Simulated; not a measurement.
The system is TiS.

```
Ti S
1.0
    -1.80433    3.12519    3.52187
     3.60866    0.00000    3.52187
     1.80433    3.12519    0.00000
Ti S
2 2
Cartesian
  0.0000 0.0000 0.0000
  1.8043 3.1252 3.5219
  1.8043 1.0417 1.7609
  3.6087 4.1669 5.2828
```

The cell comes from a database or a generator and needn't be the stable form of this composition.

The cell isn't the ideal one: another cell of the same crystal, with 4 atoms.

Base run:

```yaml
Program: an electronic-structure code
Functional: r2SCAN
Potentials_or_basis: built-in PAW
Cutoff: "500 eV (not typed: the program's choice for these potentials)"
k_mesh: 6 × 6 × 6
Occupations: gaussian, width 0.05 eV
Spin: collinear spin, antiferromagnetic start
Starting_moments: "[1.0, -1.0, 0.0, 0.0] μB"
Hubbard_terms: Ti d U = 8 eV
```

Its results: band gap on the k mesh 2.55 eV; pressure 5.4 GPa; net moment 0.00 μB per cell; site moments Ti +1.68, -1.68; S -0.00 μB; largest force 0.181 eV/Å.

Q: The run is repeated on the same cell with these changes: hubbard terms from Ti d U = 8 eV to none; hubbard projectors from ortho-atomic (the default) to none. What comes out?

A: Band gap on the k mesh 0.24 eV; pressure -18.0 GPa; net moment 0.00 μB per cell; site moments Ti +1.12, -1.12; S -0.00 μB; largest force 0.005 eV/Å.

The U term pushes filled and empty states of the shell apart.

Caveats: the magnetic or orbital state may not be the lowest; the PAW data sets come from PBE, with cores solved anew for the run's functional, which leaves a small shift of forces and pressure; so large a pressure means that the cell lies far from this level's equilibrium, or that cutoff or potentials fall short (some runs).

A k mesh can miss the band edges.

Wall times with 4 atoms in the input: r2SCAN+U single point, 2.4 min; r2SCAN single point, 2.5 min. They ran on 2 threads of Intel Xeon Platinum 8175M (Skylake/Cascade Lake). Launch command: `dft run input.yaml --threads 2 --pin off --max-ram 5632MiB --backend cpu --events-out ev --progress --plain --runs-dir out`. This isn't a like-for-like benchmark. The hosts were shared, and the program was a development build.
